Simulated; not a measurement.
## YCo2: from a trial structure to a relaxed crystal

These are results of an electronic-structure code, DFT PBE, scalar-relativistic, plane waves, PAW, not measurements. Cutoff 420 eV, Γ-centred k mesh, Gaussian smearing, collinear spin, first started from parallel moments.

YCo2 was placed on the fluorite structure type (Fm-3m, No. 225), with Y in place of Ca, Co in place of F, at a guessed volume.

```
CELL_PARAMETERS angstrom
0.00000 2.85409 2.85409
2.85409 0.00000 2.85409
2.85409 2.85409 0.00000
ATOMIC_POSITIONS crystal
Y 0.00000 0.00000 0.00000
Co 0.25000 0.25000 0.25000
Co 0.75000 0.75000 0.75000
```

Cell and atoms relax at zero pressure; the relaxation can't lower the symmetry of the start. After a coarse first stage the cell is made exact in the group found at 0.06 Å.

Formation energies are uncorrected and refer to the elements' standard structures at the same level.

(1) Describe the relaxed structure.

(2) What are its volume, energy, gap and moment?

Answers

(1) It keeps Fm-3m (No. 225). The result has the fluorite structure. Conventional cell: a = 6.105 Å. Y is coordinated by 8 Co at 2.64 Å; Co is coordinated by 4 Y at 2.64 Å and 6 Co at 3.05 Å.

```cif
data_structure
_symmetry_space_group_name_H-M 'Fm-3m'
_symmetry_Int_Tables_number 225
_cell_length_a 6.1052
_cell_length_b 6.1052
_cell_length_c 6.1052
_cell_angle_alpha 90.000
_cell_angle_beta 90.000
_cell_angle_gamma 90.000
_cell_volume 227.56
loop_
_atom_site_label
_atom_site_type_symbol
_atom_site_symmetry_multiplicity
_atom_site_Wyckoff_symbol
_atom_site_fract_x
_atom_site_fract_y
_atom_site_fract_z
_atom_site_occupancy
Y1 Y 4 a 0.00000 0.00000 0.00000 1
Co1 Co 8 c 0.25000 0.75000 0.75000 1
```

(2) The volume per atom is 18.96 Å³, the density is 6.04 g/cm³ and the energy over the elements is 0.97 eV/atom. The gap on the 14×14×14 mesh is 0 eV (a metal), the net moment per atom is 0.50 μB and the largest site moment is 0.90 μB.

The final run used a 14×14×14 mesh on its 3-atom cell and 0.10 eV smearing. The k mesh leaves about 4 meV/atom of noise in metals. Symmetry constrained the relaxation, so the result can be a saddle point.

Cost: 3 runs of about 1 core-minutes in all, on Intel Xeon 6975P-C (Granite Rapids) (shared hosts).